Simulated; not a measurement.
# Relaxing rubidium (fcc)

These are results of DFT, PBE, plane waves (420 eV) with PAW, scalar-relativistic, not measurements.

k-point mesh 8×8×8, Fermi-Dirac smearing 0.1 eV, no spin polarisation. Cell and atoms relax.

Starting structure:

```yaml
crystal:
  lattice:
    - [0.0, 3.5183295318, 3.5183295318]
    - [3.5183295318, 0.0, 3.5183295318]
    - [3.5183295318, 3.5183295318, 0.0]
  atoms:
    - { symbol: Rb, position: [0.0, 0.0, 0.0] }
hamiltonian:
  xc: pbe
  pseudopotentials:
    kind: paw
    paw:
      Rb: "pseudopotentials/Rb.paw"
basis:
  ecutwfc: 420
  fft_grid_basis: typed
kpoints:
  mp_grid: { grid: [8, 8, 8], shift: [0, 0, 0] }
magnetization:
  spin_polarized: false
scf:
  occupations: { method: fermi_dirac, width: 0.1 }
relax:
  max_steps: 60
  f_tol: 0.01
  cell: {}
```

**Question.** The pressure at the start is 0.2 GPa. By how much does the volume change?

**Answer.** From 87.10 to 91.49 Å³ per atom, 5.0 %. The final cell has a = 7.153 Å.

**Question.** How much energy does the relaxation gain?

**Answer.** 2.2 meV per atom.

Path of the relaxation (the plane waves are chosen anew near the end, which can shift the energy a little):

| step | E − E(final) (meV/atom) | V (Å³/atom) | P (GPa) | max force (eV/Å) |
| --- | --- | --- | --- | --- |
| 0 | 2.20 | 87.104 | 0.16 | 0.000 |
| 1 | 1.78 | 87.549 | 0.14 | 0.000 |
| 2 | 0.00 | 91.494 | 0.01 | 0.000 |
| 3 | 0.00 | 91.494 | 0.01 | 0.000 |

The PBE relaxation behind this took 7.7 s (wall time) on one thread of Intel Xeon Platinum 8259CL (Skylake/Cascade Lake). The command was `dft run input.yaml --threads 1 --pin off --max-ram 3584MiB --backend cpu --events-out ev --progress --plain --runs-dir out`. The host was shared, and the program was a development build.
